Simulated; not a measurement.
# NaGdS2 (NaFeO2 type): other levels of theory at one geometry

An exercise on one series of results from a longer session: the logs are not shown, and one member is left open.

Computed with an electronic-structure code (DFT at several levels, plane waves, PAW, unless a step's input says otherwise).

## Starting point

Symmetry: R-3m, No. 166, trigonal system. The conventional cell has a = 4.036 Å, b = 4.036 Å, c = 20.024 Å, α = 90.00°, β = 90.00°, γ = 120.00°. Na (site symmetry -3m) is surrounded by 6 S at 2.95 Å. Gd (site symmetry -3m) has 6 S at 2.78 Å in its first shell of neighbours. Around S (site symmetry 3m) lie 3 Gd at 2.78 Å and 3 Na at 2.95 Å.

Coordinates:

```cif
data_structure
_symmetry_space_group_name_H-M 'R-3m:H'
_symmetry_Int_Tables_number 166
_cell_length_a 4.0356
_cell_length_b 4.0356
_cell_length_c 20.0242
_cell_angle_alpha 90.000
_cell_angle_beta 90.000
_cell_angle_gamma 120.000
_cell_volume 282.42
loop_
_atom_site_label
_atom_site_type_symbol
_atom_site_symmetry_multiplicity
_atom_site_Wyckoff_symbol
_atom_site_fract_x
_atom_site_fract_y
_atom_site_fract_z
_atom_site_occupancy
Na1 Na 3 b 0.66667 0.33333 0.83333 1
Gd1 Gd 3 a 0.00000 0.00000 0.00000 1
S1 S 6 c 0.33333 0.66667 0.92402 1
```

This cell comes from an earlier session at PBE: 23.535 Å³/atom at -0.01 GPa, on a 10×10×10 mesh, gap on the mesh 1.75 eV, spin moments in the atoms' spheres Gd 6.90 μB.

Levels to run: r²SCAN; PBEsol; LDA. Hardware: 2 threads of Arm Neoverse N1, shared host.

The first run:

input.yaml

```yaml
crystal:
  lattice:
    - [2.0177879617, 1.1649704229, 6.6747466153]
    - [-2.0177879617, 1.1649704229, 6.6747466153]
    - [0.0, -2.3299408457, 6.6747466153]
  atoms:
    - { symbol: Na, position: [0.5, 0.5, 0.5] }
    - { symbol: Gd, position: [0.0, 0.0, 0.0], spin: 7.0 }
    - { symbol: S, position: [0.2573576169, 0.2573576169, 0.2573576169] }
    - { symbol: S, position: [0.7426423831, 0.7426423831, 0.7426423831] }
basis:
  ecutwfc: 500
  ecutrho_ratio: 4
kpoints:
  mp_grid: { grid: [10, 10, 10] }
hamiltonian:
  xc: r2scan
scf:
  occupations: { method: gaussian, width: 0.05 }
output:
  forces: true
  stress: true
  eigenvalues: true
  populations: true
  hubbard: { sites: [{ species: Gd, l: f }] }
  write_density: true
  write_potential: true
  elf: true
  volumetric_format: npy
magnetization:
  spin_polarized: true
```

On the command line:

```
$ dft run input.yaml --threads 2 --pin off --max-ram 2662MiB --backend cpu --events-out ev --progress --plain --runs-dir out
```

Among the steps run: r²SCAN; PBEsol; LDA.

One of the session's tables, all rows but one given; the rest of the session is left out.

| level | gap on the mesh (eV) | pressure (GPa) | largest spin moment (μB) |
| --- | --- | --- | --- |
| PBE | 1.75 | 0.0 | 6.90 |
| LDA | 1.56 | -4.3 | 6.88 |
| PBEsol | ? | ? | ? |
| r²SCAN | 2.36 | -0.6 | 6.97 |

Estimate the missing values for PBEsol.

As computed: gap on the mesh (eV): 1.72; pressure (GPa): -2.3; largest spin moment (μB): 6.89. In the column «gap on the mesh (eV)» it lies between LDA (1.56) and PBE (1.75).

The pressure runs from -4.3 GPa (LDA) to 0.0 GPa (PBE); a negative pressure means that level wants a smaller cell, a positive one a larger cell. The gap is widest with r²SCAN (2.36 eV) and narrowest with LDA (1.56 eV). Total energies of different levels have different zeros and can't be compared.

Caveats from the session: Warnings in the runs' records: stability check not made.

Time and hardware: 4 timed runs behind this (inputs of 4 atoms) took 31 s to 2.4 min of wall time each, on 2 threads of Arm Neoverse N1. For example: PBEsol single point, 31 s; LDA single point, 43 s; r2SCAN single point, 2.4 min. Each time covers all that its run computed. The machines were shared, so the times are rough. The program was a development build.
